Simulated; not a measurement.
Method: DFT PBE, scalar-relativistic, plane waves, PAW. Cutoff 420 eV, Γ-centred meshes of about 0.25 Å⁻¹ or finer for metals and 0.3 Å⁻¹ for insulators (2π included), Gaussian smearing. No spin polarisation.

These are static total energies at zero pressure.

Compare these two cells of AlIn₇, each relaxed at this level.

A.

```xyz
8
Lattice="0.0000 4.7194 4.7194 4.7194 0.0000 4.7194 4.7194 4.7194 0.0000" Properties=species:S:1:pos:R:3 pbc="T T T"
Al    4.7194    4.7194    4.7194
In    0.0000    2.3597    2.3597
In    4.7194    2.3597    2.3597
In    2.3597    0.0000    2.3597
In    2.3597    4.7194    2.3597
In    2.3597    2.3597    0.0000
In    2.3597    2.3597    4.7194
In    0.0000    0.0000    0.0000
```

B.

```xyz
16
Lattice="3.2238 0.0000 0.0000 0.0000 3.2238 0.0000 0.0000 0.0000 40.2336" Properties=species:S:1:pos:R:3 pbc="T T T"
Al    0.0000    1.6119   39.4157
Al    1.6119    0.0000    0.8179
In    0.0000    1.6119   29.3366
In    1.6119    0.0000   31.9591
In    0.0000    1.6119   24.0759
In    1.6119    0.0000   21.4356
In    1.6119    0.0000   10.8971
In    0.0000    1.6119   13.5240
In    1.6119    0.0000   16.1578
In    0.0000    1.6119   18.7980
In    1.6119    0.0000    5.6199
In    0.0000    1.6119    2.9698
In    0.0000    1.6119    8.2745
In    1.6119    0.0000   26.7096
In    0.0000    1.6119   34.6138
In    1.6119    0.0000   37.2638
```

Question: Which form is favoured at zero pressure, and by what margin per atom?

Answer: B is lower, by 38 meV/atom. A has Al and In ordered on fcc sites, space group Fm-3m (No. 225), 26.3 Å³/atom and no gap on its mesh; B has Al and In ordered on fcc sites, space group P4/nmm (No. 129), 26.1 Å³/atom and no gap. Counting all near atoms (those within 1.25 times the shortest distance at each site; a plus sign parts nearer from farther groups; a slash parts the counts of unlike sites), A has Al 12, In 12 and B has Al 4+8, In 12/13. Even the lower one lies +0.03 eV/atom against the reference forms of the elements (uncorrected), so neither is stable at this level. In A, Al has 12 In at 3.34 Å; In on a site of symmetry mmm is surrounded by 10 In at 3.34 Å and 2 Al at 3.34 Å; In on a site of symmetry m-3m has 12 In at 3.34 Å. In B, Al is surrounded by 4 Al at 2.81 Å, 4 In at 3.13 Å, 4 Al at 3.22 Å and 1 In at 3.79 Å; In on its first site is surrounded by 4 In at 3.22 Å and 8 In at 3.47–3.48 Å; around In on its second site lie 4 In at 3.22 Å and 8 In at 3.47–3.50 Å; 5 more sites not described. Both come from trial cells of a structure search.

Cells relaxed within their symmetry can be saddle points.

Of two of the runs behind this (PBE cell relaxation; inputs of 8 to 16 atoms), the shorter took 93 s of wall time and the longer 20 min, on one thread of AMD EPYC (Zen 3). Launch command: `dft run input.yaml --threads 1 --pin off --max-ram 2560MiB --backend cpu --events-out ev --progress --plain --runs-dir out`. The hosts were shared with other jobs. The program was a development build.
